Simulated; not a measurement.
**Polymorphs of BiSe**

Computed with an electronic-structure code (plane waves, PAW, 420 eV cutoff): PBE, scalar-relativistic, spin polarisation where moments were expected, Gaussian smearing of 0.05 eV.

3 relaxed cells of BiSe are compared, each from another structure type and at zero pressure. Energies are at 0 K and, with meshes that differ between cells, good to about 5 meV/atom.

| start | final group | ΔE (meV/atom) | V (Å³/atom) | gap (eV) | B0 (GPa) | unlike neighbours of Bi | their mean distance (Å) |
| --- | --- | --- | --- | --- | --- | --- | --- |
| NiAs-type | P6_3/mmc | 0 | 30.17 | metal | – | 6 | 3.11 |
| CsCl-type | Pm-3m | 82 | 25.57 | metal | 62 | 8 | 3.21 |
| zincblende | F-43m | 178 | 39.13 | metal | 36 | 4 | 2.94 |

Unlike neighbours are counted within 20 % of the shortest unlike distance from the first Bi site.

The lowest is the NiAs-type start (final group P6_3/mmc), 82 meV/atom under the CsCl-type start (final group Pm-3m); for scale, kT at 300 K is 26 meV. The bonds lengthen as the coordination of Bi rises (2.94 Å with 4 neighbours, 3.11 Å with 6 neighbours, 3.21 Å with 8 neighbours), since the same electrons are shared among more bonds, and yet the volume falls (39.1, 30.2, 25.6 Å³/atom), because higher coordination packs the atoms more densely.

The candidates were built on structure types; other structures may lie lower still. The heavy elements are treated without spin–orbit coupling.

All runs used the PAW datasets of the set soft_2.

Wall time of the runs, where recorded: PBE single point (17 runs, 2 to 4 atoms), 1.3 to 40 s each; PBE fixed-volume relaxation (7 runs, 4 atoms), 14 to 30 s each. They ran on 2 threads of Arm Neoverse V1 or Arm Neoverse V2. The times give a sense of scale, and aren't a controlled comparison. The hosts were shared, and the program was a development build.
